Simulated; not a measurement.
A free-standing 1T monolayer of PbI₂ at its r2SCAN geometry, run in a PAW code at 4 levels of theory. Values at 0 K without nuclear motion; no magnetic order is allowed, and the phase may be a hypothetical one.

The LDA input:
```yaml
crystal:
  lattice:
    - [4.6257775084, 0.0, 0.0]
    - [-2.3128887542, 4.0060408345, 0.0]
    - [0.0, 0.0, 30.7649000704]
  atoms:
    - { symbol: Pb, position: [0.0, 0.0, 0.2925411745] }
    - { symbol: I, position: [0.3333333333, 0.6666666667, 0.3530757635] }
    - { symbol: I, position: [0.6666666667, 0.3333333333, 0.2320065855] }
  periodic: [true, true, false]
kpoints:
  mp_grid: { grid: [6, 6, 1] }
  band_path:
    path:
      - [0.0, 0.0, 0.0]
      - [0.5, 0.0, 0.0]
      - [0.3333333333, 0.3333333333, 0.0]
      - [-0.119792, 0.239583, 0.0]
      - [0.05, 0.0, 0.0]
    npoints: 1
hamiltonian:
  xc: lda
scf:
  occupations: { method: fixed }
  n_extra_bands: 4
output:
  forces: true
  stress: true
  eigenvalues: true
```

Main results, then, where recorded, the levels near the gap in eV from the Fermi energy (columns number the bands from 0), one row a point of the path (Γ, M, K, K–Γ (0.64), Γ–M (0.10)):
```
Crystal: 3 atoms, lattice volume = 570.106 Å³
Symmetry: 12 space group operations
Space group: P-3m1 (ITA 164)
```
```
Basis set: ecut = 420 eV, 11221 PW (Γ)
Bands: 28, of which v1, the nominal top of the filled ones, is band 24 counted from 1 (23 counted from 0)
k-points: 7 of 36
Free energy (F): -26315.622972 eV
Fermi energy:    -6.652064 eV
--- Forces (eV/Å), atoms counted from 1 ---
  atom   1  Pb      0.00000      0.00000      0.00000
  atom   2  I       0.00000      0.00000    -0.33002
  atom   3  I       0.00000      0.00000      0.33002
--- 2D stress c σ (N/m, compression-positive) ---
       -1.427961       0.000000       0.000000
        0.000000      -1.427961       0.000000
        0.000000       0.000000       0.000000
  P = ½ c Tr σ = -1.4280 N/m
```
```tsv
band_19	band_20	band_21	band_22	band_23	band_24	band_25	band_26
-0.723	-0.723	-0.478	-0.478	-0.361	2.379	3.400	3.400
-1.631	-1.585	-0.750	-0.577	-0.523	3.202	4.064	4.271
-2.312	-2.056	-0.786	-0.786	-0.096	3.923	3.923	4.465
-1.557	-0.985	-0.652	-0.639	0.023	3.169	3.417	3.829
-0.878	-0.762	-0.543	-0.466	-0.247	2.465	3.375	3.426
```

The LDA gap is indirect, 2.36 eV (K–Γ (0.64 of the way from K) to Γ), below the direct gap of 2.71 eV at Γ–M (0.10 of the way from Γ).

PBE+SOC. Against the first input these blocks differ (the band path and keys that only write files left aside):
```yaml
hamiltonian:
  xc: pbe
scf:
  occupations: { method: fixed }
  n_extra_bands: 8
magnetization:
  noncollinear: true
  spin_orbit: true
```

```
Basis set: ecut = 420 eV, 11221 PW (Γ)
Bands: 56, of which v1, the nominal top of the filled ones, is band 48 counted from 1 (47 counted from 0)
k-points: 7 of 36
Free energy (F): -26978.807172 eV
Fermi energy:    -6.262544 eV
--- Forces (eV/Å), atoms counted from 1 ---
  atom   1  Pb      0.00000      0.00000      0.00000
  atom   2  I       0.00000      0.00000      0.10093
  atom   3  I       0.00000      0.00000    -0.10093
--- 2D stress c σ (N/m, compression-positive) ---
        0.332381       0.000000       0.000000
        0.000000       0.332381       0.000000
        0.000000       0.000000       0.000000
  P = ½ c Tr σ = 0.3324 N/m
```
```tsv
band_38	band_39	band_40	band_41	band_42	band_43	band_44	band_45	band_46	band_47	band_48	band_49	band_50	band_51	band_52	band_53
-1.264	-1.264	-0.678	-0.678	-0.522	-0.522	-0.332	-0.332	-0.246	-0.246	1.778	1.778	3.238	3.238	3.929	3.929
-2.140	-2.140	-1.419	-1.419	-1.417	-1.417	-0.537	-0.537	-0.402	-0.402	2.778	2.778	4.039	4.039	4.467	4.467
-2.486	-2.486	-2.299	-2.299	-0.999	-0.999	-0.879	-0.879	-0.132	-0.132	3.217	3.217	4.201	4.201	4.634	4.634
-1.834	-1.834	-1.270	-1.270	-0.752	-0.752	-0.607	-0.607	0.000	0.000	2.442	2.442	3.697	3.697	4.069	4.069
-1.319	-1.319	-0.710	-0.710	-0.576	-0.576	-0.383	-0.383	-0.174	-0.174	1.847	1.847	3.275	3.275	3.915	3.915
```

PBE+SOC gives an indirect gap of 1.78 eV, from K–Γ (0.64 of the way from K) to Γ; the least direct gap is 2.02 eV at Γ–M (0.10 of the way from Γ). With the atoms held, the mean in-plane stress is +0.33 N/m (compression positive).

**Question.** In the first input these blocks are replaced (the band path and keys that only write files left aside):
```yaml
hamiltonian:
  xc: hse06
```
What comes out?

**Answer.**
```
Basis set: ecut = 420 eV, 11221 PW (Γ)
Bands: 28, of which v1, the nominal top of the filled ones, is band 24 counted from 1 (23 counted from 0)
k-points: 7 of 36
Exchange kernel: α = 0.2500, screened, ω = 0.2079 Å⁻¹, Wigner–Seitz truncation, v(0) = 1046.9185 eV·Å³, q-mesh 6×6×1
hybrid outer 1: dexx = +7.907e-3 eV, tail = 2.43e-5 eV
hybrid outer 2: dexx = +3.475e-7 eV, tail = 1.26e-8 eV, Δε = 2.33e-3 eV, ΔF = 1.23e-2 eV/Å
hybrid outer 3: dexx = +1.413e-10 eV, tail = 2.34e-10 eV, Δε = 7.93e-5 eV, ΔF = 2.19e-4 eV/Å
Free energy (F): -26947.266252 eV
Fermi energy:    -7.009420 eV
--- Forces (eV/Å), atoms counted from 1 ---
  atom   1  Pb      0.00000      0.00000      0.00000
  atom   2  I       0.00000      0.00000    -0.03914
  atom   3  I       0.00000      0.00000      0.03914
--- 2D stress c σ (N/m, compression-positive) ---
        0.016192       0.000000       0.000000
        0.000000       0.016192       0.000000
        0.000000       0.000000       0.000000
  P = ½ c Tr σ = 0.0162 N/m
```
```tsv
band_19	band_20	band_21	band_22	band_23	band_24	band_25	band_26
-0.883	-0.883	-0.645	-0.645	-0.348	3.292	4.253	4.253
-1.824	-1.793	-0.900	-0.744	-0.552	4.093	4.944	5.168
-2.557	-2.270	-0.956	-0.956	-0.087	4.821	4.821	5.398
-1.744	-1.148	-0.811	-0.800	0.027	4.064	4.295	4.710
-1.030	-0.925	-0.701	-0.632	-0.250	3.374	4.230	4.280
```
The HSE06 gap is indirect, 3.26 eV (K–Γ (0.64 of the way from K) to Γ), below the direct gap of 3.62 eV at Γ–M (0.10 of the way from Γ). The mean stress, 0.0 N/m, is small, and the program warns that its thresholds are loose for a hybrid's stress.

**Question.** In the first input these blocks are replaced (the band path and keys that only write files left aside):
```yaml
hamiltonian:
  xc: r2scan0
```
What comes out?

**Answer.**
```
Basis set: ecut = 500 eV, 14603 PW (Γ)
Bands: 28, of which v1, the nominal top of the filled ones, is band 24 counted from 1 (23 counted from 0)
k-points: 7 of 36
Exchange kernel: α = 0.2500, full range, Wigner–Seitz truncation, v(0) = 25733.3245 eV·Å³, q-mesh 6×6×1
hybrid outer 1: dexx = +5.929e-3 eV, tail = 2.06e-5 eV
hybrid outer 2: dexx = +4.184e-7 eV, tail = 1.74e-8 eV, Δε = 2.90e-3 eV, ΔF = 5.73e-3 eV/Å
hybrid outer 3: dexx = +1.659e-10 eV, tail = 4.60e-10 eV, Δε = 5.06e-5 eV, ΔF = 2.83e-4 eV/Å
Free energy (F): -26976.842477 eV
Fermi energy:    -7.564235 eV
--- Forces (eV/Å), atoms counted from 1 ---
  atom   1  Pb      0.00000      0.00000      0.00000
  atom   2  I       0.00000      0.00000    -0.07497
  atom   3  I       0.00000      0.00000      0.07497
--- 2D stress c σ (N/m, compression-positive) ---
       -0.174854       0.000000       0.000000
        0.000000      -0.174854       0.000000
        0.000000       0.000000       0.000000
  P = ½ c Tr σ = -0.1749 N/m
```
```tsv
band_19	band_20	band_21	band_22	band_23	band_24	band_25	band_26
-0.938	-0.938	-0.680	-0.680	-0.353	4.209	5.149	5.149
-1.901	-1.871	-0.954	-0.786	-0.581	5.021	5.874	6.122
-2.659	-2.361	-1.011	-1.011	-0.092	5.772	5.772	6.351
-1.818	-1.209	-0.863	-0.842	0.028	4.986	5.223	5.633
-1.088	-0.980	-0.737	-0.667	-0.254	4.292	5.129	5.177
```
The r2SCAN0 gap is indirect, 4.18 eV (K–Γ (0.64 of the way from K) to Γ), below the direct gap of 4.55 eV at Γ–M (0.10 of the way from Γ). The mean stress, -0.2 N/m, is small, and the program warns that its thresholds are loose for a hybrid's stress.

Totals of different functionals, or with and without spin-orbit coupling, can't be compared.

Only the levels marked +SOC include spin-orbit coupling.

Run times: 7 timed runs behind this (inputs of 3 atoms) took 4.6 to 88 s of wall time each (median 13 s), on 2 threads of AMD EPYC 7R13 (Zen 3), plus one NVIDIA H100 GPU for 5 of the runs. Of these: LDA single point, 4.6 s on 2 threads; PBE band structure, 7.1 s on 2 threads; PBE relaxation, 13 s on one NVIDIA H100 GPU, with 2 threads; r2SCAN relaxation, 14 s on one NVIDIA H100 GPU, with 2 threads; HSE06 single point, 81 s on one NVIDIA H100 GPU, with 2 threads; r2SCAN0 single point, 88 s on one NVIDIA H100 GPU, with 2 threads. This isn't a like-for-like benchmark. The hosts were shared, so the times are rough. The program was a development build.
